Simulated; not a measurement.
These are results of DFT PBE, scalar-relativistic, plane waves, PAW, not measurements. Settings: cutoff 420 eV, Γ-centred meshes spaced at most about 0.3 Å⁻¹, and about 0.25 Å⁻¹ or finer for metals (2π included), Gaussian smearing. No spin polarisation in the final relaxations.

All energies are static (0 K, no zero-point motion).

Two relaxed structures of In₂GaAs₃:

A.

```yaml
crystal:
  lattice:
    - [4.27281, 0.00000, 0.00000]
    - [-2.13641, 3.70036, 0.00000]
    - [0.00000, 0.00000, 10.49223]
  atoms:
    - { symbol: In, position: [0.00000, 0.00000, 0.99467] }
    - { symbol: In, position: [0.66667, 0.33333, 0.33971] }
    - { symbol: Ga, position: [0.33333, 0.66667, 0.66727] }
    - { symbol: As, position: [0.33333, 0.66667, 0.90437] }
    - { symbol: As, position: [0.66667, 0.33333, 0.59514] }
    - { symbol: As, position: [0.00000, 0.00000, 0.24883] }
```

B.

```yaml
crystal:
  lattice:
    - [4.26141, 0.00000, 0.00000]
    - [-2.13070, 3.69049, 0.00000]
    - [0.00000, 0.00000, 21.09481]
  atoms:
    - { symbol: In, position: [0.66667, 0.33333, 0.16994] }
    - { symbol: In, position: [0.66667, 0.33333, 0.82552] }
    - { symbol: In, position: [0.33333, 0.66667, 0.99772] }
    - { symbol: In, position: [0.33333, 0.66667, 0.34219] }
    - { symbol: Ga, position: [0.66667, 0.33333, 0.50597] }
    - { symbol: Ga, position: [0.33333, 0.66667, 0.66155] }
    - { symbol: As, position: [0.66667, 0.33333, 0.29659] }
    - { symbol: As, position: [0.66667, 0.33333, 0.62513] }
    - { symbol: As, position: [0.66667, 0.33333, 0.95227] }
    - { symbol: As, position: [0.33333, 0.66667, 0.12445] }
    - { symbol: As, position: [0.33333, 0.66667, 0.46954] }
    - { symbol: As, position: [0.33333, 0.66667, 0.78014] }
```

Problem. Which would you expect to be lower, and how large is the difference?

Solution. A is lower, by 10 meV/atom. A has In and Ga ordered on zinc blende sites, space group P3m1 (No. 156), 27.6 Å³/atom and no gap on its mesh; B has In and Ga ordered on wurtzite sites, space group P3m1 (No. 156), 27.6 Å³/atom and no gap. In A, In on its first site has 4 As at 2.64–2.67 Å; Ga is surrounded by 4 As at 2.49–2.58 Å; around As on its first site lie 1 Ga at 2.49 Å and 3 In at 2.64 Å; 3 more sites not described. In B, around In on its first site lie 4 As at 2.64–2.67 Å; Ga on its first site has 4 As at 2.51–2.58 Å; around As on its first site lie 4 In at 2.64–2.67 Å; 9 more sites not described. Both come from invented guesses.

The zero gap of P3m1 at 27.6 Å³/atom may come from the functional, which often closes small gaps. Cells relaxed within their symmetry can be saddle points.

Of two of the runs behind this (PBE cell relaxation; inputs of 6 to 12 atoms), the shorter took 6.8 min of wall time and the longer 17 min, on one thread of Intel Xeon at 2.5 GHz (Skylake/Cascade Lake). Launch command: `dft run input.yaml --threads 1 --pin off --max-ram 2560MiB --backend cpu --events-out ev --progress --plain --runs-dir out`. The hosts were shared with other jobs. The program was a development build.
